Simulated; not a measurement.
Computed with DFT PBE, scalar-relativistic, plane waves, PAW. All cells share a 420 eV cutoff and Γ-centred k meshes spaced about 0.3 Å⁻¹ or finer (0.25 for metals, 2π included). No spin polarisation.

Structures of B2P5, relaxed with PBE:

#1.

Space group P-3m1 (No. 164). a = 3.249 Å, b = 3.249 Å, c = 23.037 Å, α = 90.00°, β = 90.00°, γ = 120.00°
```json
{"atom": "B", "site": "2d", "symmetry": "3m.", "x": "0.3333", "y": "0.6667", "z": "0.1124"}
{"atom": "B", "site": "2c", "symmetry": "3m.", "x": "0.0000", "y": "0.0000", "z": "0.2260"}
{"atom": "P", "site": "2c", "symmetry": "3m.", "x": "0.0000", "y": "0.0000", "z": "0.3619"}
{"atom": "P", "site": "2d", "symmetry": "3m.", "x": "0.3333", "y": "0.6667", "z": "0.4155"}
{"atom": "P", "site": "2d", "symmetry": "3m.", "x": "0.3333", "y": "0.6667", "z": "0.0263"}
{"atom": "P", "site": "2c", "symmetry": "3m.", "x": "0.0000", "y": "0.0000", "z": "0.1404"}
{"atom": "P", "site": "2d", "symmetry": "3m.", "x": "0.6667", "y": "0.3333", "z": "0.2535"}
```

#2.

Space group P-42m (No. 111). a = 4.553 Å, b = 4.553 Å, c = 4.823 Å, α = 90.00°, β = 90.00°, γ = 90.00°
| atom | site | symmetry | x | y | z |
| --- | --- | --- | --- | --- | --- |
| B | 2f | 222. | 0.5000 | 0.0000 | 0.5000 |
| P | 1a | -42m | 0.0000 | 0.0000 | 0.0000 |
| P | 4n | ..m | 0.7145 | 0.2855 | 0.7344 |

#3.

Space group Pm (No. 6). a = 4.627 Å, b = 3.243 Å, c = 16.387 Å, α = 90.00°, β = 97.32°, γ = 90.00°
```tsv
atom	site	symmetry	x	y	z
B	1a	m	0.0150	0.0000	0.2126
B	1a	m	0.8882	0.0000	0.0386
B	1b	m	0.5658	0.5000	0.3112
B	1b	m	0.4739	0.5000	0.1142
P	1a	m	0.3177	0.0000	0.3083
P	1a	m	0.1332	0.0000	0.4289
P	1a	m	0.2342	0.0000	0.1138
P	1b	m	0.7693	0.5000	0.2126
P	1b	m	0.8099	0.5000	0.4204
P	1b	m	0.6727	0.5000	0.0106
P	1a	m	0.0854	0.0000	0.7774
P	1b	m	0.4096	0.5000	0.7762
P	1a	m	0.8500	0.0000	0.6472
P	1b	m	0.5249	0.5000	0.6459
```

With PBE the energies per atom relative to #1 are: #2 +78 meV, #3 −60 meV.

Q: Does r2SCAN, as single points on these cells at 500 eV, keep the order?

A: The order stays #3 < #1 < #2.

| cell | group | coarse PBE screen (meV/atom, to 10) | PBE, fine mesh (meV/atom) | r2SCAN at the PBE cell (meV/atom) | r2SCAN pressure (GPa) | gap PBE (eV) | gap r2SCAN (eV) |
| --- | --- | --- | --- | --- | --- | --- | --- |
| #1 | P-3m1 | 0 | 0 | 0 | -1.1 | 0.00 | 0.00 |
| #2 | P-42m | 70 | 78 | 81 | -1.1 | 0.00 | 0.00 |
| #3 | Pm | -50 | -60 | -79 | -1.2 | 0.00 | 0.16 |

Energies count from #1, gaps are read on the mesh, and pressure is positive in compression.

Weakly bound directions are ill-defined at this level, which has no dispersion term (P-3m1, Pm), and this can change margins and order among such cells. The zero gap of Pm may come from the functional, which often closes small gaps, or the cell may be a true semimetal. In P-42m an odd number of electrons in the primitive cell allows no gap without spin; a larger cell or a magnetic state could open one. With atoms moved at random, #1 ended within 5 meV/atom of its own energy, in a cell of lower symmetry. Other cells relaxed within their symmetry can be saddle points.

Wall-clock times with 7 to 14 atoms in the input, where recorded: r2SCAN single point (3 runs), 25 s to 3.4 min each on one thread; PBE cell relaxation (3 runs), 55 s to 4.2 min each on 1 to 4 threads. They ran on Arm Neoverse V2. Launch command of the longest: `dft run input.yaml --threads 1 --pin off --max-ram 2560MiB --backend cpu --events-out ev --progress --plain --runs-dir out`. Each time covers all that its run computed. The hosts were shared, so the times are rough. The program was a development build.
